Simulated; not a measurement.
Runs of the program on PtS. It takes space group F-43m (No. 216, cubic). Conventional cell: a = 5.791 Å, b = 5.791 Å, c = 5.791 Å, α = 90.00°, β = 90.00°, γ = 90.00°. Pt (site symmetry -43m) is surrounded by 4 S at 2.51 Å. S (site symmetry -43m) has 4 Pt at 2.51 Å as nearest neighbours. The cell comes from a database or a generator and needn't be the stable form of this composition.

| level | U | fixed moment (μB) | cutoff (eV) | hubbard projectors | double counting | gap on the mesh (eV) | pressure (GPa) | moment (μB) |
| --- | --- | --- | --- | --- | --- | --- | --- | --- |
| r2SCAN | - | - | 500 | - | - | none | -16.2 | 0.00 |
| r2SCAN+U | Pt d U = 8 eV | - | 500 | ortho-atomic (the default) | fll (the default) | none | -14.4 | 0.00 |
| LDA | - | - | 420 | - | - | none | (a) | 0.00 |
| r2SCAN | - | 3 | 500 | - | - | - | -3.8 | 3.00 |

Alike in all rows: task single point; potentials or basis built-in PAW; spin collinear, ferromagnetic start; cell as given; k mesh 6 × 6 × 6; smearing gaussian 0.05 eV.

Task: Estimate the missing entries.

Result: (a) -19.5.

Caveats: the PAW data sets come from PBE, with cores solved anew for the run's functional, which leaves a small shift of forces and pressure; the magnetic or orbital state may not be the lowest (some runs); the starting moments weren't kept (some runs); so large a pressure means that the cell lies far from this level's equilibrium, or that cutoff or potentials fall short (some runs); the total moment is fixed, so each spin has its own Fermi level (some runs); the thresholds are loose for stress (some runs).

A k mesh can miss the band edges, and the runs leave out spin-orbit coupling on Pt.

A gap of «none» marks a metal or a gap under the smearing width.

Wall time of the runs with 2 atoms in the input: LDA single point, 1.6 s; r2SCAN single point (2 runs), 6.6 to 7.2 s each; r2SCAN+U single point, 16 s. They ran on 2 threads of Arm Neoverse V1. Launch command: `dft run input.yaml --threads 2 --pin off --max-ram 5632MiB --backend cpu --events-out ev --progress --plain --runs-dir out`. The times give a sense of scale, and aren't a controlled comparison. The hosts were shared, so the times are rough. The program was a development build.
